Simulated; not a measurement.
The guess for Ru2Pt was proposed by analogy with related compounds (Cmcm, No. 63). Its size is a guess.

```
CELL_PARAMETERS angstrom
1.35000 -7.01500 0.00000
1.35000 7.01500 0.00000
0.00000 0.00000 4.31000
ATOMIC_POSITIONS crystal
Ru 0.94440 0.05560 0.75000
Ru 0.27780 0.72220 0.75000
Ru 0.05560 0.94440 0.25000
Ru 0.72220 0.27780 0.25000
Pt 0.38890 0.61110 0.25000
Pt 0.61110 0.38890 0.75000
```

The calculation used DFT PBE, scalar-relativistic, plane waves, PAW. Cutoff 420 eV, Gaussian smearing, Γ-centred meshes. Cell and atoms relax first on a coarse mesh, the cell is then made exact in the group found at 0.06 to 0.08 Å, and last on a converged mesh; the steps can't lower the symmetry of their start. No spin polarisation.

A guess keeps its type if space group and coordination stay and the shape of the cell changes little (axis ratios within about 15 %, angles within 6°); the volume may change.

Question: Does this structure survive the relaxation?

Answer: It keeps its type. The symmetry stays Cmcm (No. 63). The volume per atom grows by 5.6 %, from 13.6 to 14.4 Å³. The shortest distance goes from 2.66 Å (Ru–Pt and Ru–Ru) to 2.68 Å (Ru–Ru). Counting neighbours within 15 % of an atom's shortest distance, the start has Pt 12, Ru 12 and the end Pt 12, Ru 12.

The last run used a 12×12×8 mesh (in the run's order of axes) for its 6-atom cell and Gaussian smearing of 0.10 eV. These runs have no spin–orbit coupling, which can matter for Pt. A structure relaxed within its symmetry needn't be a true minimum. Another cell of the same search, in I4/mmm, lies 41 meV/atom lower, so this cell isn't the stable form at this level.

Wall time of the runs, where recorded: PBE single point (6 atoms), 13 s; PBE cell relaxation (3 runs, 3 to 6 atoms), 18 to 73 s each. They ran on one thread of AMD EPYC 9R45 (Zen 5). Launch command: `dft run input.yaml --threads 1 --pin off --max-ram 2560MiB --backend cpu --events-out ev --progress --plain --runs-dir out`. This isn't a like-for-like benchmark. The hosts were shared, so the times are rough. The program was a development build.
